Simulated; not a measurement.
## TiNiS2: computed properties

Theory: DFT PBE, scalar-relativistic, plane waves, PAW.

Cutoff 420 eV; k points 12×12×6 on the computed 4-atom cell (Γ-centred); Gaussian smearing, width 0.10 eV; no spin polarisation.

The structure is relaxed at this level of theory with its symmetry kept, and needn't be the ground state of this composition.

```
Ti Ni S
1.0
     3.39033    0.00000    0.00000
    -1.69516    2.93611    0.00000
     0.00000    0.00000    5.69585
Ti Ni S
1 1 2
Cartesian
  0.0000 0.0000 2.8479
  0.0000 0.0000 0.0000
  0.0000 1.9574 1.3549
  1.6952 0.9787 4.3409
```

(1) Formation energy from the elements' standard states (uncorrected)?

(2) Kohn–Sham band gap?

(3) Density of states at the Fermi level?

(4) Orbital (Löwdin) character within 0.5 eV of the Fermi level?

(5) Bulk modulus?

(6) Its pressure derivative?

(7) Bader charge by site (e)?

Spin polarisation was left out, and a magnetic state may lie lower.

## Answers

(1) -0.981 eV/atom.

(2) none (metal).

(3) 0.3 states/eV per cell.

(4) Ti 3d 39 %, Ni 3d 35 %, S 3p 18 %.

(5) 129 GPa.

(6) 4.7.

(7) Ti (1 in the cell) 1.53, Ni (1 in the cell) 0.50, S (2 in the cell) -1.02.

The cell was found from a structure generator's guess, not taken from experiment. Löwdin shares on free-atom orbitals overweight diffuse shells.

Wall time of the runs with 4 atoms in the input, where recorded: PBE cell relaxation (2 runs), 33 to 42 s each; PBE single point, 78 s. They ran on one thread of AMD EPYC 7R43 (Zen 3). Launch command: `dft run input.yaml --threads 1 --pin off --max-ram 2560MiB --backend cpu --events-out ev --progress --plain --runs-dir out`. This isn't a like-for-like benchmark. The hosts were shared, and the program was a development build.
